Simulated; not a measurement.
## What moves the pressure of MnSe?

```
CELL_PARAMETERS angstrom
0.00000 2.68966 2.68966
2.68966 0.00000 2.68966
2.68966 2.68966 0.00000
ATOMIC_POSITIONS crystal
Mn 0.00000 0.00000 0.00000
Se 0.50000 0.50000 0.50000
```

Atoms are numbered in the order listed.

The structure comes from a relaxation in the same program, started in the rocksalt type, and has space group Fm-3m. Whether it is a known phase or the ground state wasn't checked.

Other magnetic orders may lie lower; this is the state that the run reached.

Method: DFT, PBE, all-electron LAPW, scalar-relativistic.

The runs use a Γ-centred 15×15×15 k mesh, Fermi–Dirac smearing of 0.05 eV, basis error target 0.25 meV/atom, spin-polarised from start moments Mn1 4 μB.

In this reference run the pressure is 0.0 GPa (positive in compression). Each change below is made alone, on the same k mesh, with fractional coordinates held unless an atom is moved; x, y and z are the Cartesian axes.

**Question.** One change shifts the pressure by 0.0 GPa. Which?
A. no spin polarisation
B. functional r2scan
C. volume scaled by 0.98
D. spin-orbit coupling on
E. functional pbesol
F. no relativity

**Answer.** D. The others give: no relativity, +0.6 GPa; functional r2scan, +3.6 GPa; volume scaled by 0.98, +1.1 GPa; functional pbesol, -4.2 GPa; no spin polarisation, -17.1 GPa.

Cost: 7 timed runs behind this (inputs of 2 atoms) took 33 s to 17 min of wall time each (median 72 s), on one thread (processor not recorded). The program was a development build.
